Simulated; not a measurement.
Theory: DFT PBE, scalar-relativistic, plane waves, PAW. Cutoff 420 eV, Γ-centred meshes of about 0.25 Å⁻¹ or finer for metals and 0.3 Å⁻¹ for insulators (2π included), Gaussian smearing. No spin polarisation.

Relaxed forms of Hf₂Pd₂Se₂Br₂O₃:

Cell 1.

```
Hf Pd Se Br O
1.0
     7.67722   -1.70971    0.00000
     7.67722    1.70971    0.00000
    -3.99941    0.00000   12.58754
Hf Pd Se Br O
2 2 2 2 3
Direct
  0.05486 0.05486 0.93856
  0.39372 0.39372 0.71691
  0.82080 0.82080 0.49036
  0.67714 0.67714 0.25693
  0.07768 0.07768 0.15435
  0.21009 0.21009 0.41200
  0.41355 0.41355 0.95480
  0.75396 0.75396 0.71349
  0.40299 0.40299 0.57873
  0.61446 0.61446 0.92698
  0.96906 0.96906 0.77831
```

Cell 2.

```
Hf Pd Se Br O
1.0
     3.75703   -3.97583    0.00000
     3.75703    3.97583    0.00000
    -0.71158    0.00000    8.60092
Hf Pd Se Br O
2 2 2 2 3
Direct
  0.84148 0.36740 0.68523
  0.36740 0.84148 0.68523
  0.15564 0.15564 0.17251
  0.81759 0.81759 0.28132
  0.10703 0.10703 0.88050
  0.09017 0.09017 0.44531
  0.62418 0.19150 0.18839
  0.19150 0.62418 0.18839
  0.61026 0.61026 0.74962
  0.09837 0.59638 0.61175
  0.59638 0.09837 0.61175
```

**Question.** How do gap and energy differ between these forms?

**Answer.** Gaps on the mesh: 0.84 eV for cell 1, none for cell 2. Lowest in energy is cell 1; cell 2 lies 209 meV/atom higher. The lowest form also has the widest gap. Counting Br, O or Se atoms around Hf and Pd (for each partner element, those within 1.25 times its shortest distance or 1.15 times the sum of covalent radii, where it is the nearest in units of that sum or under 1.3; a plus sign parts groups by distance over the sum of covalent radii; a slash parts the counts of unlike sites): cell 1 (Cm, 30.0 Å³/atom) has Hf 6, Pd 2+2/4; cell 2 (Cm, 23.4 Å³/atom) has Hf 5, Pd 3/4+2.

Gaps are read on each cell's k mesh and can be smaller between its points; Kohn–Sham gaps at this level usually fall short of measured ones, and a small gap can close altogether. Weakly bound directions are ill-defined at this level, which has no dispersion term (Cm at 30.0 Å³/atom), and this can change margins and order among such cells. These runs have no spin–orbit coupling, which can matter for Hf. Trial moments fell under 0.15 μB along the way in Cm; another start might hold them. With atoms moved at random, cell 1 came back. Cell 2 had no clear such test and can be a saddle point. Some structure types and database cells were kept out of the candidates from the start, so a known form may be missing.

Wall times with 11 atoms in the input, where recorded: PBE single point (2 runs), 73 to 74 s each on one thread; PBE cell relaxation (2 runs), 15 s to 18 min each on 1 to 16 threads. They ran on Intel Xeon 6975P-C (Granite Rapids). Launch command of the longest: `dft run input.yaml --threads 1 --pin off --max-ram 2816MiB --backend cpu --events-out ev --progress --plain --runs-dir out`. The times give a sense of scale, and aren't a controlled comparison. The hosts were shared, so the times are rough. The program was a development build.
